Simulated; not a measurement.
All numbers below come from DFT PBE, scalar-relativistic, plane waves, PAW. All cells share a 420 eV cutoff and Γ-centred k meshes spaced at most about 0.3 Å⁻¹ (2π included). No spin polarisation.

Temperature and zero-point effects are left out.

Two forms of Y5AlN6 were relaxed alike.

A.

Space group Cmmm (No. 65). a = 4.850 Å, b = 14.288 Å, c = 4.847 Å, α = 90.00°, β = 90.00°, γ = 90.00°
```csv
atom,site,symmetry,x,y,z
Y,4i,m2m,0.0000,0.3389,0.0000
Y,4j,m2m,0.0000,0.1622,0.5000
Y,2c,mmm,0.5000,0.0000,0.5000
Al,2a,mmm,0.0000,0.0000,0.0000
N,4j,m2m,0.0000,0.3327,0.5000
N,2b,mmm,0.5000,0.0000,0.0000
N,2d,mmm,0.0000,0.0000,0.5000
N,4i,m2m,0.5000,0.3504,0.0000
```

B.

Space group P4/mmm (No. 123). a = 3.432 Å, b = 3.432 Å, c = 14.254 Å, α = 90.00°, β = 90.00°, γ = 90.00°
```csv
atom,site,symmetry,x,y,z
Y,2g,4mm,0.0000,0.0000,0.8272
Y,1c,4/mmm,0.5000,0.5000,0.0000
Y,2h,4mm,0.5000,0.5000,0.3472
Al,1b,4/mmm,0.0000,0.0000,0.5000
N,1a,4/mmm,0.0000,0.0000,0.0000
N,2h,4mm,0.5000,0.5000,0.1714
N,2g,4mm,0.0000,0.0000,0.3531
N,1d,4/mmm,0.5000,0.5000,0.5000
```

Question: Which is lower in energy, and by how much?

Answer: B is lower, by 18 meV/atom. A has Y and Al ordered on rock salt sites, space group Cmmm (No. 65), 14.0 Å³/atom and a gap of 0.40 eV on its mesh; B has Y and Al ordered on rock salt sites, space group P4/mmm (No. 123), 14.0 Å³/atom and a gap of 0.21 eV. Counting N atoms around Al and Y (those within 1.25 times the shortest such distance or 1.15 times the sum of covalent radii; a plus sign parts nearer from farther groups; a slash parts the counts of unlike sites), A has Y 5+1/6, Al 2+4 and B has Y 1+5/6, Al 2+4. In A, around Y on a site of symmetry m2m lie 5 N at 2.30–2.43 Å, 1 N at 2.70 Å, 10 Y at 3.34–3.51 Å and 2 Al at 3.34 Å; Al is surrounded by 2 N at 2.14 Å, 4 N at 2.42 Å and 12 Y at 3.34–3.43 Å; N on a site of symmetry m2m is surrounded by 6 Y at 2.39–2.44 Å; 5 more sites not described. In B, Y on a site of symmetry 4mm is surrounded by 6 N at 2.43–2.57 Å; Al has 2 N at 2.09 Å, 4 N at 2.43 Å and 8 Y at 3.26 Å; around N on a site of symmetry 4/mmm lie 6 Y at 2.43–2.46 Å; 5 more sites not described. Both come from invented guesses.

Kohn–Sham gaps at this level usually fall short of measured ones. Cells relaxed within their symmetry can be saddle points.
